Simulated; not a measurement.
# Trial structures of TmTaSe4: starts and ends

Computed with DFT PBE, scalar-relativistic, plane waves, PAW, and for the lanthanide a 4f-in-core norm-conserving potential. All cells share a 690 eV cutoff and Γ-centred k meshes spaced at most about 0.3 Å⁻¹ (about 0.25 or finer for metals, 2π included). Collinear spin in cells that started with moments and kept them past the coarse steps, no spin elsewhere.

Each guess was relaxed in cell and atoms at zero pressure, within the symmetry of its start. These are static total energies at zero pressure. Coordination counts Se atoms around Ta and Tm (those within 1.25 times the shortest such distance or 1.15 times the sum of covalent radii, 1.27 where that leaves under three; the shortest distance is added where it exceeds 1.18 times the sum of covalent radii).

| guess | made from | start group | V start (Å³/atom) | end group | V end (Å³/atom) | coordination at the end | gap on mesh (eV) | largest moment (μB) | E over the lowest end (meV/atom) |
| --- | --- | --- | --- | --- | --- | --- | --- | --- | --- |
| 1 | CeYAl4 type | F-43m | 27.6 | ? | ? | ? | ? | ? | ? |
| 2 | random cell | F-43m | 24.4 | F-43m | 40.0 | Tm 12 from 4.1 Å, Ta 4 | 0 | - | 879 |
| 3 | TiVB4 type | P6/mmm | 21.2 | P6/mmm | 20.6 | Tm 12, Ta 12 | 0 | - | 756 |
| 4 | TbCeO4 type | P4/mmm | 22.5 | P4/mmm | 23.7 | Tm 8, Ta 8 | 0 | 0.5 | 0 |
| 5 | CeGaNi4 type | P-6m2 | 25.0 | P-6m2 | 22.5 | Tm 15, Ta 6 | 0 | - | 1007 |

Guess 1 as it starts:

```
Tm Ta Se
1.0
     0.00000    4.36045    4.36045
     4.36045    0.00000    4.36045
     4.36045    4.36045    0.00000
Tm Ta Se
1 1 4
Direct
  0.00000 0.00000 0.00000
  0.75000 0.75000 0.75000
  0.87309 0.37564 0.37564
  0.37564 0.37564 0.37564
  0.37564 0.87309 0.37564
  0.37564 0.37564 0.87309
```

Q: Predict the end of this guess and its energy over the lowest end.

A: It ends in space group F-43m (No. 216), with a = 7.997 Å, 21.3 Å³/atom and no gap, with moments up to 1.3 μB. It lies 1.37 eV/atom over the lowest end, above guess 5 and so the highest of the set. Counting Se atoms around Ta and Tm, this end has Tm 12, Ta 12 and the lowest (guess 4) has Tm 8, Ta 8.

Space group F-43m (No. 216). a = 7.997 Å, b = 7.997 Å, c = 7.997 Å, α = 90.00°, β = 90.00°, γ = 90.00°
```csv
atom,site,symmetry,x,y,z
Tm,4a,-43m,0.0000,0.0000,0.0000
Ta,4c,-43m,0.2500,0.2500,0.2500
Se,16e,.3m,0.3756,0.1244,0.8756
```

Formation energies are uncorrected and refer to the elements' standard structures at the same level.

Q: Is the lowest end bound against the elements?

A: Yes: its formation energy is −0.80 eV/atom. A negative formation energy is needed for stability but isn't enough: competing phases decide.

Spin–orbit coupling, which can matter for Ta, is left out. A magnetic state wasn't ruled out in cells without spin, among them P6/mmm, P-6m2. The reference form of Se is held partly by dispersion forces, which this level lacks. Another magnetic order may lie lower. Cells relaxed within their symmetry can be saddle points. A lower structure may well exist outside this small set. Some types were kept out of the candidates beforehand, so the set may lack a known form.

The lanthanide is trivalent by construction, without f bands, f moments or other valences. The reference runs of the other elements, and any phases without the lanthanide, used 420 eV, which shifts energies against them by under 10 meV/atom. The lanthanide's reference is the lowest of its hcp, dhcp and fcc cells.

Time and hardware: 5 of the runs behind this (PBE cell relaxation; inputs of 6 atoms) took 3.4 to 10 min of wall time each (median 6.3 min), on one thread of Arm Neoverse V1. Launch command: `dft run input.yaml --threads 1 --pin off --max-ram 2560MiB --backend cpu --events-out ev --progress --plain --runs-dir out`. The hosts were shared, so the times are rough. The program was a development build.
